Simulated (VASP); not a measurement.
Here is a VASP 6.6.1 calculation.

Contents of INCAR:

```
SYSTEM = ZrH
PREC = Accurate
ENCUT = 600
EDIFF = 1E-7
ISMEAR = 0
SIGMA = 0.05
LREAL = .False.
LASPH = .True.
NELM = 60
ALGO = Normal
ISIF = 3
LWAVE = .False.
LCHARG = .False.
GGA = PE
IBRION = 2
NSW = 60
EDIFFG = -0.01
```

File KPOINTS:

```
Automatic mesh
0
Gamma
  9 9 9
  0 0 0
```

POSCAR

```
ZrH
1.0
    2.9194600000      0.0000000000      0.0000000000
    0.0000000000      2.9194600000      0.0000000000
    0.0000000000      0.0000000000      2.9194600000
Zr H
1 1
Direct
    0.0000000000      0.0000000000      0.0000000000
    0.5000000000      0.5000000000      0.5000000000
```

Potentials or basis: VASP PAW PBE potentials, release 64 (Zr_sv, H).

The run is started by

```console
$ cat potpaw_PBE.64/Zr_sv/POTCAR potpaw_PBE.64/H/POTCAR > POTCAR
$ mpirun -np 1 vasp_std > vasp.out
```

(1) Estimate the band gap on the k mesh.

(2) Predict the relaxed cell.

Results:

(1) none (metal or under the smearing width).

(2) a = 2.914 Å, b = 2.914 Å, c = 2.914 Å, α = 90.00°, β = 90.00°, γ = 90.00°.

Time and hardware: the PBE cell relaxation behind this (2 atoms in its input) needed 44 s of wall time on one MPI rank of AMD EPYC 7571. The host was shared, so the time is rough.
